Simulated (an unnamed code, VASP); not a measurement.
# P in VASP and in the unnamed code

File INCAR:

```
SYSTEM = P
ALGO     = Normal         ! electronic algorithm
EDIFF    = 1E-6           ! SCF threshold, eV
EDIFFG   = -0.04          ! ionic threshold
ENCUT    = 600            ! plane-wave cutoff, eV
GGA      = PE             ! functional
IBRION   = 2              ! ionic algorithm
ISIF     = 3              ! what is computed and relaxed
ISMEAR   = 0              ! smearing method
LASPH    = .True.         ! aspherical terms in the spheres
LCHARG   = .False.        ! write CHGCAR
LREAL    = .False.        ! projectors in reciprocal space
LWAVE    = .False.        ! write WAVECAR
NELM     = 100            ! most SCF steps
NSW      = 90             ! ionic steps
PREC     = Accurate       ! precision mode
SIGMA    = 0.1            ! smearing width, eV
```

KPOINTS

```
k-points
0
Gamma
  3 3 6
  0 0 0
```

The input POSCAR:

```
P
1.0
    6.4004597800      0.0000000000      0.0000000000
   -3.2002298900      5.5429607700      0.0000000000
    0.0000000000      0.0000000000      2.9169066000
P
8
Direct
    0.8099998000      0.1900002000      0.5000000000
    0.8099998000      0.6199996000      0.5000000000
    0.3800004000      0.1900002000      0.5000000000
    0.1900002000      0.8099998000      0.5000000000
    0.1900002000      0.3800004000      0.5000000000
    0.6199996000      0.8099998000      0.5000000000
    0.3333333300      0.6666666700      0.0000000000
    0.6666666700      0.3333333300      0.0000000000
```

Input for the unnamed code:

```yaml
crystal:
  lattice:
    - [6.40045978, 0.0, 0.0]
    - [-3.20022989, 5.54296077, 0.0]
    - [0.0, 0.0, 2.9169066]
  atoms:
    - { symbol: P, position: [0.8099998, 0.1900002, 0.5] }
    - { symbol: P, position: [0.8099998, 0.6199996, 0.5] }
    - { symbol: P, position: [0.3800004, 0.1900002, 0.5] }
    - { symbol: P, position: [0.1900002, 0.8099998, 0.5] }
    - { symbol: P, position: [0.1900002, 0.3800004, 0.5] }
    - { symbol: P, position: [0.6199996, 0.8099998, 0.5] }
    - { symbol: P, position: [0.33333333, 0.66666667, 0.0] }
    - { symbol: P, position: [0.66666667, 0.33333333, 0.0] }
basis:
  ecutwfc: 420
kpoints:
  mp_grid: { grid: [3, 3, 6] }
hamiltonian:
  xc: pbe
scf:
  occupations: { method: gaussian, width: 0.1 }
  lower_state_search: "off"
output:
  forces: true
  stress: true
  eigenvalues: true
relax:
  adjacent_minimum: "off"
  f_tol: 0.04
  max_steps: 70
  cell: { stress_tol: 0.4 }
```

Alike in both runs: task relaxation of cell and atoms; functional PBE; k mesh 3 × 3 × 6; occupations gaussian, width 0.1 eV; no spin polarisation.

|  | VASP | unnamed code |
| --- | --- | --- |
| version | VASP 6.6.1 | unnamed code |
| potentials or method | VASP PAW PBE potentials, release 64 (P) | scalar-relativistic, plane waves, PAW |
| plane-wave cutoff (eV) | 600 | 420 |
| valence electrons in the cell | 40 | 40 |

VASP gave:

* gap on the k mesh at the Fermi level, each at its own relaxed structure (eV): none
* relaxed volume (Å³/atom): 18.58
* relaxed cell length with the largest relative difference (Å): 3.785
* energy change over the relaxation (meV/atom): -639

Q: Which values does the unnamed code return?

A: gap on the k mesh at the Fermi level, each at its own relaxed structure (eV): none; relaxed volume (Å³/atom): 18.58; relaxed cell length with the largest relative difference (Å): 3.787; energy change over the relaxation (meV/atom): -651.

A gap of «none» marks a metal or a gap that the smearing closes.

Caveats: the k mesh is coarse (spacing up to 0.38 Å⁻¹), so the values aren't converged; the volume moved by over 15 % (VASP).

Run times:

- unnamed code: 60 s of wall time on 1 thread of an Arm Neoverse V1, started by `dft run input.yaml --threads 1 --pin off --max-ram 2560MiB --backend cpu --events-out ev --progress --plain --runs-dir out`.

Each time is that of a single run on a host shared with other jobs, which can slow it. The unnamed code's time covers its whole relaxation, of 20 steps. The unnamed code was a development build.
